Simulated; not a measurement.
# How settings move the results for RuN

```
Ru N
1.0
     0.00000    2.15263    2.15263
     2.15263    0.00000    2.15263
     2.15263    2.15263    0.00000
Ru N
1 1
Cartesian
  0.0000 0.0000 0.0000
  2.1526 2.1526 2.1526
```

Atom numbers follow the list: Ru1, N2.

The cell was built from the rocksalt type and relaxed in the same program, and has space group Fm-3m; it needn't be a known or the stable phase.

Spin polarisation is left out, and whether a magnetic state lies lower isn't shown here.

Level of theory: DFT, PBE, all-electron LAPW, scalar-relativistic.

The runs use a Γ-centred 14×14×14 k mesh, Fermi–Dirac smearing of 0.08 eV, basis error target 0.5 meV/atom, no spin polarisation. One setting is then changed at a time.

```csv
basis error target (meV/atom),free energy less the base's (meV/atom),P (GPa),cutoff chosen (eV)
0.5 (base),0.0,-0.07,372
3,?,-0.07,305
10,?,-0.06,263
30,8.4,-0.03,226
0.1,-0.1,-0.07,437
```

Q: Fill in "free energy less the base's (meV/atom)" for the row "10".

A: 2.7.

Q: What belongs in the row "3", column "free energy less the base's (meV/atom)"?

A: 0.7.

Time and hardware: 5 timed runs behind this (inputs of 2 atoms) took 10 to 32 s of wall time each (median 16 s), on one thread (processor not recorded). The program was a development build.
